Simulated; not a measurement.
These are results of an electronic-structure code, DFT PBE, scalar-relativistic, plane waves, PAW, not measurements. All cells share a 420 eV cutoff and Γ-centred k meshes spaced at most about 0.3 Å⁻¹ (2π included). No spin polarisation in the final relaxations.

These are static total energies at zero pressure.

Two forms of BeH₂ were relaxed alike.

1.

```cif
data_structure
_symmetry_space_group_name_H-M 'Pm'
_symmetry_Int_Tables_number 6
_cell_length_a 4.3133
_cell_length_b 7.6200
_cell_length_c 4.3148
_cell_angle_alpha 90.000
_cell_angle_beta 90.009
_cell_angle_gamma 90.000
_cell_volume 141.81
loop_
_atom_site_label
_atom_site_type_symbol
_atom_site_symmetry_multiplicity
_atom_site_Wyckoff_symbol
_atom_site_fract_x
_atom_site_fract_y
_atom_site_fract_z
_atom_site_occupancy
Be1 Be 2 c 0.97774 0.25001 0.01569 1
Be2 Be 1 a 0.30404 0.00000 0.73325 1
Be3 Be 1 a 0.65843 0.00000 0.20604 1
Be4 Be 1 b 0.26302 0.50000 0.33990 1
Be5 Be 1 b 0.79077 0.50000 0.69444 1
H1 H 2 c 0.12806 0.15633 0.76988 1
H2 H 2 c 0.83929 0.15338 0.26678 1
H3 H 2 c 0.22596 0.34314 0.16465 1
H4 H 2 c 0.72876 0.34723 0.87583 1
H5 H 1 a 0.59182 0.00000 0.88545 1
H6 H 1 a 0.38717 0.00000 0.40368 1
H7 H 1 b 0.59294 0.50000 0.42320 1
H8 H 1 b 0.11122 0.50000 0.62778 1
```

2.

```cif
data_structure
_symmetry_space_group_name_H-M 'P6_3/mmc'
_symmetry_Int_Tables_number 194
_cell_length_a 4.6006
_cell_length_b 4.6006
_cell_length_c 7.5274
_cell_angle_alpha 90.000
_cell_angle_beta 90.000
_cell_angle_gamma 120.000
_cell_volume 137.98
loop_
_atom_site_label
_atom_site_type_symbol
_atom_site_symmetry_multiplicity
_atom_site_Wyckoff_symbol
_atom_site_fract_x
_atom_site_fract_y
_atom_site_fract_z
_atom_site_occupancy
Be1 Be 4 f 0.33333 0.66667 0.43741 1
H1 H 6 g 0.00000 0.50000 0.50000 1
H2 H 2 c 0.33333 0.66667 0.25000 1
```

Problem. Which would you expect to be lower, and how large is the difference?

Solution. Cell 1 is lower, by 29 meV/atom. Cell 1 has space group Pm (No. 6), 7.9 Å³/atom and a gap of 5.86 eV on its mesh; cell 2 has space group P6_3/mmc (No. 194), 11.5 Å³/atom and a gap of 6.54 eV. Counting H atoms around Be (those within 1.25 times the shortest such distance or 1.15 times the sum of covalent radii), cell 1 and cell 2 both have Be 4. The denser one is the lower, and pressure would at first widen the difference. Both come from invented guesses. A third cell relaxed alike, in Cc, lies 22 meV/atom below the lower of the two. The part of the Crystallography Open Database at hand lists BeH2 in space group No. 72, which no cell shown has.

Kohn–Sham gaps at this level usually fall short of measured ones. With hydrogen, zero-point motion can shift such differences by 10 meV/atom or more. Cells relaxed within their symmetry can be saddle points.

Timing: 3 of the runs behind this (PBE cell relaxation; inputs of 12 to 18 atoms) took 6.3 to 74 s of wall time each, on one thread of Arm Neoverse V1 or Arm Neoverse V2. Launch command: `dft run input.yaml --threads 1 --pin off --max-ram 2560MiB --backend cpu --events-out ev --progress --plain --runs-dir out`. The hosts were shared, and the program was a development build.
